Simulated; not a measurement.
Input

```yaml
crystal:
  lattice:
    - [0.0, 2.2947349466, 2.2947349466]
    - [2.2947349466, 0.0, 2.2947349466]
    - [2.2947349466, 2.2947349466, 0.0]
  atoms:
    - { symbol: Ce, position: [0.0, 0.0, 0.0] }
hamiltonian:
  xc: lda
  pseudopotentials:
    kind: paw
    paw:
      Ce: "pseudopotentials/Ce.paw"
basis:
  ecutwfc: 420
  fft_grid_basis: typed
kpoints:
  mp_grid: { grid: [16, 16, 16], shift: [0, 0, 0] }
magnetization:
  spin_polarized: false
scf:
  occupations: { method: fermi_dirac, width: 0.1 }
output:
  stress: true
```

Terminal output

```
Warning: the record states the generating functional pbe (its physics header spells it `PBE`), which answers neither for hamiltonian.xc's functional nor for the lda family's — results may be inconsistent (PPs are generated against a specific XC)
band count auto-derived: 16 (N_el = 12.0; filled up to band 6; 10 by the electrons, moments and atoms)
Engine: dft, x86_64-unknown-linux-gnu
Pseudopotentials: kind: paw
Pseudopotential: Ce, paw, valence charge 12, recommended cutoff 420 eV (normal) 
Functional definition: SPW92
  exchange = slater_x
  correlation = pw_c
Crystal: 1 atoms, lattice volume = 24.167 Å³
Basis set: ecut = 420 eV, 459 PW (Γ)
Bands: 16, of which v1, the nominal top of the filled ones, is band 6 counted from 1 (5 counted from 0)
Symmetry: 48 space group operations
Space group: Fm-3m (ITA 225), of the structure as read, at distance tolerance 2.9e-5 Å
k-points: 145 of 4096
Non-local potential: Ce, projectors of the file, l = 0: 3, l = 1: 2, l = 2: 2, l = 3: 3
PAW form: soft (Blöchl's): semilocal exchange-correlation on the pseudo side does not see the compensation charge
PAW frozen core: Ce, regenerated for the run's functional, and the local potential with it (the file was generated under x = pbe(κ = 0.804, μ = 0.2195149727645171), c = pbe(β = 0.06672455060314922))
PAW one-centre angular grid: Ce, 590 points (default); XC on 64 Gauss nodes
Initial density: superposition of atomic densities (neutral atoms: chi_scale 0, normalization atom), corrected by the library's trained network
Initial wavefunctions: pseudopotential atomic-orbital guess
Functional: x = slater, c = lda
SCF iter   1: F=—  HF=-6397.694098 eV  |F-HF|=—  |Δ(HF+E_count)|=         —  Δρ=1.98e-2  dr2=6.41e-2  ethr=1.77e-3  ⟨swp⟩=5.8  Hψ=13436  notcnv=0
SCF iter   2: F=—  HF=-6397.689838 eV  |F-HF|=—  |Δ(HF+E_count)|=   4.26e-3  Δρ=1.29e-2  dr2=3.01e-2  ethr=5.34e-4  ⟨swp⟩=1.6  Hψ=3651  notcnv=0
SCF iter   3: F=—  HF=-6397.685792 eV  |F-HF|=—  |Δ(HF+E_count)|=   4.05e-3  Δρ=1.63e-3  dr2=5.95e-4  ethr=2.51e-4  ⟨swp⟩=2.0  Hψ=2805  notcnv=0
SCF iter   4: F=—  HF=-6397.685643 eV  |F-HF|=—  |Δ(HF+E_count)|=   1.49e-4  Δρ=1.23e-4  dr2=4.68e-6  ethr=4.96e-6  ⟨swp⟩=1.9  Hψ=2735  notcnv=0
SCF iter   5: F=—  HF=-6397.685643 eV  |F-HF|=—  |Δ(HF+E_count)|=   2.59e-7  Δρ=1.74e-5  dr2=4.64e-8  ethr=3.90e-8  ⟨swp⟩=2.3  Hψ=3380  notcnv=0
SCF iter   6: F=-6397.685643 eV  HF=-6397.685643 eV  |F-HF|=6.18e-11  |Δ(HF+E_count)|=   3.29e-8  Δρ=2.31e-6  dr2=4.09e-10  ethr=3.87e-10  ⟨swp⟩=3.2  Hψ=8437  notcnv=0
SCF 1 converged in 6 iterations: F = -6397.685643 eV  dr2 = 4.09e-10
SCF converged after 6 iterations
Free energy (F): -6397.685643 eV
Harris-Foulkes:  -6397.685643 eV  (|F-HF|=6.18e-11)
Internal energy: -6397.601277 eV  (E = F + TS)
E sigma→0 (E₀):  -6397.643460 eV
Entropy (-TS):   -0.084366 eV (-84.366 meV/atom)
Fermi energy:    17.823406 eV
--- Per-component energies (eV) ---
  E_band       = 38.448416
  E_kinetic    = 375.778517
  E_local      = -269.812861  (includes V_loc(G=0)·N_el)
  E_nonlocal   = -35.184519
  E_hartree    = 93.459617
  E_xc         = -223.246711
  E_vxc        = -249.585242  (∫ρ·V_xc dr)
  E_paw        = -5303.297116  (= ΣΔE_a)
  E_vpaw       = 30.333122  (= ΣTr[D̂ρ^β])
  E_aug_tail   = 0.000000  (compensation charges beyond the density's cutoff)
  E_ewald      = -1035.733555
  E_core_change = 0.435350  (= ΣΔE_core)
  E_smearing   = -0.084366  (= −TS)
  E_closure    = 0.000000  (closes the sum)
  Σ components = -6397.685643   (vs F -6397.685643, Δ=0.00e0)
--- Stress (GPa, compression-positive) ---
       -2.029865       0.000000       0.000000
        0.000000      -2.029865      -0.000000
        0.000000       0.000000      -2.029865
  P = ⅓ Tr σ = -2.0299 GPa (-20.299 kbar)
```

The f occupation was not exhaustively searched.

Run time: the run behind this took 0.86 s of wall time on 4 threads (processor not recorded). The program was a development build.
